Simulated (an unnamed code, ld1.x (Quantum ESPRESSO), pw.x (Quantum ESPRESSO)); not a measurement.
Equation-of-state test of one PAW potential (Pt)

| Quantity | Value |
| --- | --- |
| Element | platinum |
| Generator | ld1.x (Quantum ESPRESSO) 7.5 |
| Type | PAW |
| Functional | PBE |
| Relativity | scalar-relativistic |
| Frozen core | [Kr] 4d10 4f14 |
| Valence charge | 18 |
| Reference configuration | 5s2 5p6 5d9 6s1 6p0 |
| Partial waves | 5s (bound): rcut 1.60, rcutus 1.90 bohr; 6s (bound): rcut 1.60, rcutus 1.90 bohr; 5p (bound): rcut 2.05, rcutus 2.25 bohr; 6p (bound, empty): rcut 2.05, rcutus 2.25 bohr; 5d (bound): rcut 1.20, rcutus 1.60 bohr; 5d channel at -0.1 Ry: rcut 1.20, rcutus 1.60 bohr |
| Local potential | all-electron potential smoothed inside 2.15 bohr (lloc = -1) |
| Core correction | Bessel-smoothed model core inside 1.55 bohr |
| Augmentation charge | BESSEL, radius 1.10 bohr |

Atomic tests: cutoffs needed: 40 Ry and 70 Ry (the cutoffs (Ry, on a coarse ladder) from which the occupation-weighted sum of valence levels, in a spherical-Bessel basis at the reference potential, stays within 10 and 1 mRy of its value at 400 Ry); ghost test: no extra level below or beside the all-electron valence levels (s, p, d, f tested) (spherical-Bessel basis up to 400 Ry, 20 bohr box); configuration tests: 1 of 7 tests not solved or not reliable.

Crystal test: bcc Pt in pw.x 7.5, no spin, 15³ k-points, Fermi–Dirac smearing 0.01 Ry, cutoffs 85/680 Ry. The reference is all-electron LAPW (unnamed code) with the same functional, mesh and smearing; V0 and B0 come from Birch–Murnaghan fits to the pressures at five volumes. Errors are pseudo minus all-electron; Δ is the rms difference of the E(V) curves that follow from these fits, minima aligned, over ±6 % about the mean V0. Mesh and smearing are coarse, so the numbers serve the comparison and aren't converged zero-temperature values; the lattice is a test structure that the element need not adopt.

All-electron: a0 = 3.165 Å (V0 = 15.85 Å³/atom), B0 = 235.3 GPa.

Q: How far does the potential miss the all-electron equation of state?

A: mean pressure error (GPa): +1.20; a0 (Å): 3.170; a0 error (%): +0.17; B0 error (%): -0.3; Δ (meV/atom): 4.1. Atomic configuration tests: 1 of 7 tests not solved or not reliable.

```tsv
V (Å³/atom)	P all-electron (GPa)	P pseudo (GPa)
15.066	13.63	15.14
15.463	6.17	7.50
15.859	-0.19	1.00
16.255	-5.60	-4.56
16.652	-10.19	-9.26
```

Q: At the middle volume, how do free energy and pressure move when the wave cutoff is lowered (ecutrho held at 680 Ry)?

A:

| cutoff (Ry) | shift of F (meV/atom) | shift of P (GPa) |
| --- | --- | --- |
| 38 | +207.7 | -15.43 |
| 51 | +48.3 | -0.35 |
| 68 | +7.2 | -0.69 |

The run at the middle volume (120 k-points, 8 iterations) took about 29 s on one core of a shared host (Neoverse-V2, 96 threads, 742 GiB, load 77).
